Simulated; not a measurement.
From formation energies to a reaction energy: BAs

These are results of an electronic-structure code, DFT PBE, scalar-relativistic, plane waves, PAW, not measurements. Settings: cutoff 420 eV, Γ-centred meshes spaced at most about 0.3 Å⁻¹ (2π included), Gaussian smearing. No spin polarisation.

Formation energies are uncorrected and refer to the elements' standard structures at the same level.

Temperature and zero-point effects are left out. Weakly bound directions are ill-defined at this level, which has no dispersion term (BAs P-6m2). The reference form of As is held partly by dispersion forces, which this level lacks.

A trial structure of BAs (reached from: 4-connected net, two elements alternating, changed on relaxing; relaxed: space group P-6m2 (No. 187), a = 3.384 Å, c = 5.121 Å) has a formation energy of 0.352 eV/atom. At its composition the lowest mixture among the elements and 2 reference phases computed alike (others may be missing) consists of these:

| phase | source | ΔE_f (eV/atom) |
| --- | --- | --- |
| As (solid) | element | -0.001 |
| B6As (R-3m) | Materials Project | -0.174 |

The lowest database cell of As (-0.001) lies slightly below the reference, hence the non-zero entry.

Question: Write the balanced decomposition and find its energy per atom, per formula unit and per mole of formula units.

Answer: Balancing B and As gives 6 BAs → 5 As + B6As. The left side holds 12 atoms, and the products take 5/12 (As) and 7/12 (B6As) of them. The mixture therefore lies at 5/12 × (-0.001) + 7/12 × (-0.174) = -0.102 eV/atom. The reaction energy is -0.102 − (0.352) = -0.454 eV/atom. Times 2 atoms that is -0.908 eV per BAs, and times 96.485 it is -88 kJ per mole of BAs. Decomposition is downhill, so the trial structure is unstable against this mixture.
